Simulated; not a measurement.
## Ag started on a Ga site in zincblende GaN, 64 atoms, charge −1

All numbers come from an electronic-structure code (PAW, plane waves, no spin–orbit coupling) at the single k point (¼, ¼, ¼) without its symmetry partners. The atoms were relaxed with PBEsol in a fixed cell; other functionals are single points on those atoms unless said otherwise. The valence top and gap of the host come from its small cell on a dense mesh, with the band extrema sought between the mesh points, lined up by the mean potential, PBEsol gap 1.70 eV, r²SCAN gap 2.17 eV. The charge correction uses an assumed dielectric constant of 9.7.

Relaxed structure:

```
Ga Ag N
1.0
     8.99624    0.00000    0.00000
     0.00000    8.99624    0.00000
     0.00000    0.00000    8.99624
Ga Ag N
31 1 32
Direct
  0.99965 0.00002 0.00005
  0.99985 0.00022 0.50047
  0.99983 0.50046 0.00023
  0.99967 0.50010 0.50020
  0.49997 0.00021 0.00028
  0.49968 0.00000 0.50017
  0.49969 0.50008 0.00005
  0.24935 0.24976 0.99945
  0.24844 0.24857 0.50012
  0.24946 0.75012 0.00056
  0.24960 0.75063 0.49971
  0.74981 0.24996 0.00055
  0.75022 0.24934 0.50039
  0.75015 0.75036 0.99941
  0.75061 0.75146 0.50167
  0.24930 0.99931 0.24971
  0.24940 0.00054 0.75019
  0.24863 0.50030 0.24887
  0.24968 0.49977 0.75055
  0.74980 0.00054 0.24990
  0.75023 0.99927 0.75048
  0.75005 0.50030 0.24961
  0.75043 0.50169 0.75122
  0.99935 0.25002 0.25006
  0.00001 0.24998 0.75005
  0.00002 0.74998 0.24997
  0.99927 0.75019 0.75030
  0.49894 0.24816 0.24823
  0.49975 0.24884 0.75145
  0.49955 0.75130 0.24917
  0.50107 0.75161 0.75155
  0.50167 0.50126 0.50219
  0.12439 0.12502 0.12503
  0.12277 0.12337 0.62551
  0.12283 0.62540 0.12336
  0.12463 0.62526 0.62530
  0.62515 0.12344 0.12336
  0.62515 0.12435 0.62564
  0.62506 0.62551 0.12454
  0.64029 0.64138 0.64114
  0.37404 0.37454 0.12421
  0.36110 0.35968 0.63813
  0.37432 0.87695 0.12321
  0.37433 0.87569 0.62556
  0.87612 0.37482 0.12389
  0.87496 0.37491 0.62547
  0.87487 0.87525 0.12516
  0.87728 0.87743 0.62557
  0.37403 0.12409 0.37453
  0.37425 0.12318 0.87707
  0.36116 0.63819 0.36024
  0.37446 0.62545 0.87559
  0.87625 0.12375 0.37483
  0.87487 0.12519 0.87533
  0.87494 0.62540 0.37499
  0.87717 0.62543 0.87745
  0.12420 0.37473 0.37474
  0.12310 0.37479 0.87658
  0.12297 0.87662 0.37480
  0.12463 0.87515 0.87525
  0.63650 0.36045 0.36094
  0.62511 0.37477 0.87571
  0.62514 0.87582 0.37473
  0.62528 0.87766 0.87774
```

Chemical potentials μ are those of reference phases of the elements at zero temperature by the same functional (the usual solids, diamond for C, grey Sn, and the molecules H2, N2, O2, F2, Cl2, Br2 and S8).

| functional | E(defect) − E(host) − Σ nμ + q·E_VBM (eV) | monopole (eV) | alignment (eV) | formation energy at E_F = VBM (eV) | moment (μB) | wall time, shared host |
| --- | --- | --- | --- | --- | --- | --- |
| PBEsol | 6.47 | 0.23 | -0.14 | 6.56 | 1.0 | 9.2 s on NVIDIA GB300 (relaxation) |
| r²SCAN | 6.92 | 0.23 | -0.14 | 7.01 | 1.0 | 8.4 s on NVIDIA GB300 |

Task: How does the monopole term follow by hand for this cubic cell?

Result: q²·α·e²/(4πε₀)/(2εL) with the Madelung constant α = 2.837 and e²/4πε₀ = 14.40 eV·Å: 1 × 2.837 × 14.40 / (2 × 9.7 × 8.996) = 0.23 eV.

r²SCAN one-electron levels near the gap (the ten most localised at most), from the host's valence top, not corrected for the charge's images:

```
level (eV)  spin  filling  atoms sharing it  element of the atom with most weight
     -0.30    up     1.00              35.0                                spread
     -0.27    up     1.00              35.4                                spread
     -0.25  down     1.00              36.4                                spread
     -0.24  down     1.00              36.7                                spread
      0.23    up     1.00               8.8                                    Ag
      0.52    up     1.00               5.3                                     N
      0.59  down     1.00               4.8                                     N
      0.68    up     1.00               6.3                                     N
      0.88  down     1.00               6.1                                    Ag
      0.99  down     0.00               6.1                                    Ag
```

PBEsol tends to spread a hole over several anions where a hybrid would trap it on one, and single points on PBEsol atoms lack that distortion.

All elements are taken at their own reference at once; growth conditions shift these energies, within the limits that competing phases set.

One k point and a cell of this size can leave errors of several tenths of an eV in such numbers.
